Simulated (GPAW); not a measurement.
A run of GPAW 26.7.0:

Contents of run.py:

```python
from ase.dft.bandgap import bandgap
from ase.io import read, write
from ase.units import GPa
from gpaw import GPAW, PW

atoms = read('PrCrO3.xyz')
atoms.set_initial_magnetic_moments([2.0, 3.0, 0.0, 0.0, 0.0])

calc = GPAW(mode=PW(800),
            xc='LDA',
            kpts={'size': (5, 5, 5), 'gamma': True},
            occupations={'name': 'fermi-dirac', 'width': 0.05},
            nbands=38,
            convergence={'density': 1e-05, 'energy': 1e-05},
            maxiter=150,
            txt='gpaw.txt')
atoms.calc = calc
energy = atoms.get_potential_energy()
forces = atoms.get_forces()
stress = atoms.get_stress()
calc.write('gs.gpw')
write('result.traj', atoms)
print(f'Energy: {energy:.6f} eV')
print('Forces (eV/A):')
print(forces.round(4))
print('Stress (GPa):', (stress / GPa).round(3))
print('Moments:', calc.get_magnetic_moments().round(3))
print('Fermi level:', round(calc.get_fermi_level(), 4), 'eV')
print(f'Gap: {bandgap(calc)[0]:.4f} eV, direct: {bandgap(calc, direct=True)[0]:.4f} eV')
```

The input PrCrO3.xyz:

```xyz
5
Lattice="3.8900028900 0.0000000000 0.0000000000 0.0000000000 3.8900028900 0.0000000000 0.0000000000 0.0000000000 3.8900028900" Properties=species:S:1:pos:R:3 pbc="T T T"
Pr     0.0000000000      0.0000000000      0.0000000000
Cr     1.9450014450      1.9450014450      1.9450014450
O      0.0000000000      1.9450014450      1.9450014450
O      1.9450014450      1.9450014450      0.0000000000
O      1.9450014450      0.0000000000      1.9450014450
```

Potentials or basis: the program's PAW data sets (release 1.2.1) made for this functional, pw.

Command:

```bash
$ OMP_NUM_THREADS=1 python run.py
```

Hardware: 1 thread of Arm Neoverse V1 (shared host).

Problem. How long does it take, and how much memory?

Solution. Wall time 3.2 min on 1 thread of Arm Neoverse V1 (shared host), peak memory 0.25 GiB. Counts: scf iterations 36, plane waves 3037, bands 38, k points 10.
